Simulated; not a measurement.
Method: DFT PBE, scalar-relativistic, plane waves, PAW, and for the lanthanide a 4f-in-core norm-conserving potential. Settings: cutoff 770 eV, Γ-centred meshes spaced at most about 0.3 Å⁻¹, and about 0.25 Å⁻¹ or finer for metals (2π included), Gaussian smearing. No spin polarisation in the final relaxations.

All energies are static (0 K, no zero-point motion). All come from trial cells, and lower structures may exist.

Problem. These unrelaxed guesses for ErInC are each relaxed within their symmetry. Order them by the energy at which they end, lowest first.
1.

Space group P-6m2 (No. 187). a = 4.232 Å, b = 4.232 Å, c = 4.252 Å, α = 90.00°, β = 90.00°, γ = 120.00°
```tsv
atom	site	symmetry	x	y	z
Er	1a	-6m2	0.0000	0.0000	0.0000
In	1f	-6m2	0.6667	0.3333	0.5000
C	1d	-6m2	0.3333	0.6667	0.5000
```

2.

Space group P-6m2 (No. 187). a = 4.683 Å, b = 4.683 Å, c = 4.411 Å, α = 90.00°, β = 90.00°, γ = 120.00°
| atom | site | symmetry | x | y | z |
| --- | --- | --- | --- | --- | --- |
| Er | 1b | -6m2 | 0.0000 | 0.0000 | 0.5000 |
| In | 1e | -6m2 | 0.6667 | 0.3333 | 0.0000 |
| C | 1f | -6m2 | 0.6667 | 0.3333 | 0.5000 |

3.

Space group Pmmm (No. 47). a = 3.808 Å, b = 3.845 Å, c = 3.963 Å, α = 90.00°, β = 90.00°, γ = 90.00°
```csv
atom,site,symmetry,x,y,z
Er,1a,mmm,0.0000,0.0000,0.0000
In,1h,mmm,0.5000,0.5000,0.5000
C,1f,mmm,0.5000,0.5000,0.0000
```

4.

Space group P6_3/mmc (No. 194). a = 4.266 Å, b = 4.266 Å, c = 7.658 Å, α = 90.00°, β = 90.00°, γ = 120.00°
```tsv
atom	site	symmetry	x	y	z
Er	2a	-3m.	0.0000	0.0000	0.5000
In	2d	-6m2	0.6667	0.3333	0.2500
C	2c	-6m2	0.3333	0.6667	0.2500
```

Solution. 3 (ends in P4/mmm, 0 meV/atom), 2 (ends in P-6m2, 215 meV/atom), 1 (ends in P-6m2, 0.56 eV/atom), 4 (ends in P6_3/mmc, 0.61 eV/atom).

Cells relaxed within their symmetry can be saddle points. Some candidate types were left out of the draw beforehand, so a known form may be missing.

The lanthanide is trivalent by construction, without f bands, f moments or other valences.

Run times: 4 of the runs behind this (PBE cell relaxation; inputs of 3 to 6 atoms) took 4 to 15 min of wall time each, on one thread of Intel Xeon at 2.5 GHz (Skylake/Cascade Lake). Launch command: `dft run input.yaml --threads 1 --pin off --max-ram 2560MiB --backend cpu --events-out ev --progress --plain --runs-dir out`. The hosts were shared, so the times are rough. The program was a development build.
